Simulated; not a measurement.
Relaxation path: Si (flat honeycomb layer)

DFT, PBE, PAW with the program's default frozen-core files, scalar-relativistic; a Γ-centred 9×9×1 k mesh, Fermi–Dirac smearing of 0.03 eV, no spin polarisation. The run relaxes the plane's vectors and the atoms.

Command: `dft run input.yaml --threads 1 --pin off --max-ram 3584MiB --backend cpu --events-out ev --progress --plain --runs-dir out` It took 5.9 s on 1 thread of Intel(R) Xeon(R) 6975P-C (Granite Rapids), on a shared host, peak memory 0.47 GiB.

```yaml
crystal:
  lattice:
    - [3.6913466811, 0.0, 0.0]
    - [-1.8456733406, 3.1968, 0.0]
    - [0.0, 0.0, 22.0]
  atoms:
    - { symbol: Si, position: [0.3333333333, 0.6666666667, 0.5] }
    - { symbol: Si, position: [0.6666666667, 0.3333333333, 0.5] }
  periodic: [true, true, false]
kpoints:
  mp_grid: { grid: [9, 9, 1] }
scf:
  occupations: { method: fermi_dirac, width: 0.03 }
hamiltonian:
  xc: pbe
  pseudopotentials: { kind: paw }
output:
  forces: true
  stress: true
relax:
  f_tol: 0.01
  max_steps: 60
  cell: {}
```

The program lengthens the vector along the normal, which doesn't repeat.

Each step lists its free energy a cell above the last geometry, the cell vectors (Å), and Cartesian positions (Å) with forces (eV/Å).

The first step:

```
step 1  dF = 340.59 meV
  cell 3.6913 0.0000 0.0000  -1.8457 3.1968 0.0000  0.0000 0.0000 23.8000
  Si 0.0000 2.1312 11.0000   0.0000 0.0000 0.0000
  Si 1.8457 1.0656 11.0000   0.0000 0.0000 0.0000
```

Question: Where does the relaxation end, and by which steps?

Answer: After 4 geometries, with a shortest distance of 2.252 Å. The further steps:
```
step 2  dF = 37.04 meV
  cell 3.8282 0.0000 0.0000  -1.9141 3.3153 0.0000  0.0000 0.0000 23.8000
  Si 0.0000 2.2102 11.0000   0.0000 0.0000 0.0000
  Si 1.9141 1.1051 11.0000   0.0000 0.0000 0.0000
step 3  dF = 1.66 meV
  cell 3.8856 0.0000 0.0000  -1.9428 3.3651 0.0000  0.0000 0.0000 23.8000
  Si 0.0000 2.2434 11.0000   0.0000 0.0000 0.0000
  Si 1.9428 1.1217 11.0000   0.0000 0.0000 0.0000
step 4  dF = 0.00 meV
  cell 3.9013 0.0000 0.0000  -1.9507 3.3786 0.0000  0.0000 0.0000 23.8000
  Si 0.0000 2.2524 11.0000   0.0000 0.0000 0.0000
  Si 1.9507 1.1262 11.0000   0.0000 0.0000 0.0000
step 5  dF = -1.75 meV  (same geometry on a basis chosen anew; earlier energies don't compare to the last digit)
  cell 3.9013 0.0000 0.0000  -1.9507 3.3786 0.0000  0.0000 0.0000 23.8000
  Si 0.0000 2.2524 11.0000   0.0000 0.0000 0.0000
  Si 1.9507 1.1262 11.0000   0.0000 0.0000 0.0000
```
